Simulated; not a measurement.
A crystal relaxed with r2SCAN has space group R3m:H (No. 160) and a = 3.020 Å, c = 14.854 Å.

| atom | site | x | y | z |
| --- | --- | --- | --- | --- |
| Xx | 3a | 0.6667 | 0.3333 | 0.3293 |
| As | 3a | 0.3333 | 0.6667 | 0.1673 |
| B | 3a | 0.3333 | 0.6667 | 0.0295 |
| B | 3a | 0.6667 | 0.3333 | 0.2239 |

With r2SCAN the valence top lies at Γ and the conduction bottom at F, 0.01 eV higher; the smallest vertical gap, at Γ, is 0.07 eV. (With 0.02 eV of smearing so small a gap leaves both edges partly filled, and it could close between the points sampled.) HSE06 gives an indirect gap of 0.55 eV, from Γ to F; the least direct gap is 0.80 eV at Γ. PBE gives no gap: the lowest nominally empty band dips 0.15 eV below the top of the last filled one (its bottom at F, the top at Γ), so the cell is a metal or semimetal at this level. Meshes: r2SCAN 10×10×10, HSE06 6×6×6, PBE 10×10×10.

**Question.** Which element is Xx?
A. Sb
B. P
C. Bi
D. N

**Answer.** D. Xx is N: an ordered 4-atom cell of B2AsN on the zincblende lattice (R3m). Around N lie 4 B at 1.57–1.81 Å; around As lie 4 B at 1.94–2.05 Å; around B lie 3 N at 1.81 Å and 1 As at 2.05 Å; around B lie 1 N at 1.57 Å and 3 As at 1.94 Å.

The calculation is spin-unpolarised, and the structure need not be a phase that has been made.

Spin-orbit coupling is left out.

Wall times with 4 atoms in the input: PBE band structure, 4.6 s; r2SCAN single point, 9.2 s; r2SCAN relaxation, 21 s; PBE relaxation, 30 s; HSE06 single point, 73 s. They ran on 2 threads (processor not recorded). This isn't a like-for-like benchmark. The program was a development build.
